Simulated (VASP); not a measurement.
The system is AlRu.

```
Al Ru
1.0
     2.85071    0.00000    0.00000
     0.00000    2.85071    0.00000
     0.00000    0.00000    3.86603
Al Ru
1 1
Direct
  0.50000 0.50000 0.50000
  0.00000 0.00000 0.00000
```

The cell was built by a generator and needn't be a form met in nature.

```yaml
Program: VASP 6.6.1
Task: relaxation of cell and atoms
Functional: PBE
Potentials_or_basis: VASP PAW PBE potentials, release 64 (Al, Ru_pv)
Cutoff: 600 eV
k_mesh: 9 × 9 × 7
Occupations: methfessel-paxton, width 0.2 eV
Spin: no spin polarisation
```

At the start: pressure -17.2 GPa; volume 15.71 Å³/atom.

Task: How do energy, volume and symmetry change on relaxing?

Result: Over 12 steps the energy falls by 400.7 meV/atom and the volume is 13.53 Å³/atom (-13.9 %); space group Pm-3m (No. 221, to 0.05 Å).

Step by step:
```
step  energy change (eV)  largest force (eV/Å)  pressure (GPa)  volume (Å³)
   1              0.0000                0.0000          -17.21        31.42
   2              0.0009                0.0000           34.97        24.32
   3             -0.2638                0.0000            2.56        27.56
   4             -0.4609                0.0000            2.83        27.19
   5             -0.6749                0.0000           16.28        25.34
   6             -0.7600                0.0000            7.29        26.22
   7             -0.7684                0.0000            9.23        25.99
   8             -0.6858                0.0000          -12.91        29.22
   9             -0.8011                0.0000            0.03        27.07
  10             -0.8011                0.0000            0.31        27.03
  11             -0.8011                0.0000            0.48        27.01
  12             -0.8014                0.0000            0.12        27.06
```

Final structure:
```
CELL_PARAMETERS angstrom
3.01022 0.00000 0.00000
0.00000 3.01022 0.00000
0.00000 0.00000 2.98634
ATOMIC_POSITIONS crystal
Al 0.50000 0.50000 0.50000
Ru 0.00000 0.00000 0.00000
```

Timing: the PBE cell relaxation behind this (2 atoms in its input) took 5.7 min on one MPI rank of AMD EPYC 7R43 (Zen 3). Launch command: `mpirun -np 1 vasp_std > vasp.out`. The host was shared with other jobs.
